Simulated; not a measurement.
## Ti3Br: from a trial structure to a relaxed crystal

Computed with an electronic-structure code, DFT PBE, scalar-relativistic, plane waves, PAW. Cutoff 420 eV, Γ-centred k mesh, Gaussian smearing, no spin polarisation in the final step.

The start puts Ti3Br on the anti-ReO3 structure type (Pm-3m, No. 221), with Br in place of Re, Ti in place of O, at a guessed volume.

```yaml
crystal:
  lattice:
    - [4.52285, 0.00000, 0.00000]
    - [0.00000, 4.52285, 0.00000]
    - [0.00000, 0.00000, 4.52285]
  atoms:
    - { symbol: Ti, position: [0.50000, 0.00000, 0.00000] }
    - { symbol: Ti, position: [0.00000, 0.50000, 0.00000] }
    - { symbol: Ti, position: [0.00000, 0.00000, 0.50000] }
    - { symbol: Br, position: [0.00000, 0.00000, 0.00000] }
```

Cell and atoms relax at zero pressure; the relaxation can't lower the symmetry of the start. After a coarse first stage the cell is made exact in the group found at 0.06 Å.

Energies over the elements count from the elements' standard structures at the same level, with no empirical corrections.

(1) What does it relax into?

(2) What are its volume, energy, density and gap?

Results:

(1) It keeps Pm-3m (No. 221). The result has the ReO3 structure. Conventional cell: a = 4.728 Å. Ti is coordinated by 2 Br at 2.36 Å; around Br lie 6 Ti at 2.36 Å.

```cif
data_structure
_symmetry_space_group_name_H-M 'Pm-3m'
_symmetry_Int_Tables_number 221
_cell_length_a 4.7276
_cell_length_b 4.7276
_cell_length_c 4.7276
_cell_angle_alpha 90.000
_cell_angle_beta 90.000
_cell_angle_gamma 90.000
_cell_volume 105.66
loop_
_atom_site_label
_atom_site_type_symbol
_atom_site_symmetry_multiplicity
_atom_site_Wyckoff_symbol
_atom_site_fract_x
_atom_site_fract_y
_atom_site_fract_z
_atom_site_occupancy
Ti1 Ti 3 d 0.50000 0.00000 0.00000 1
Br1 Br 1 a 0.00000 0.00000 0.00000 1
```

(2) The volume per atom is 26.41 Å³ and the density is 3.51 g/cm³. The energy over the elements is 1.25 eV/atom and the gap on the 10×10×10 mesh is 0 eV (a metal).

The final run used a 10×10×10 mesh on its 4-atom cell and 0.10 eV smearing. For metals, differences of a few meV/atom aren't resolved. A structure relaxed within its symmetry needn't be a true minimum.

Cost: 3 runs of about 0.79 core-minutes in all, on Arm Neoverse V1 (shared hosts).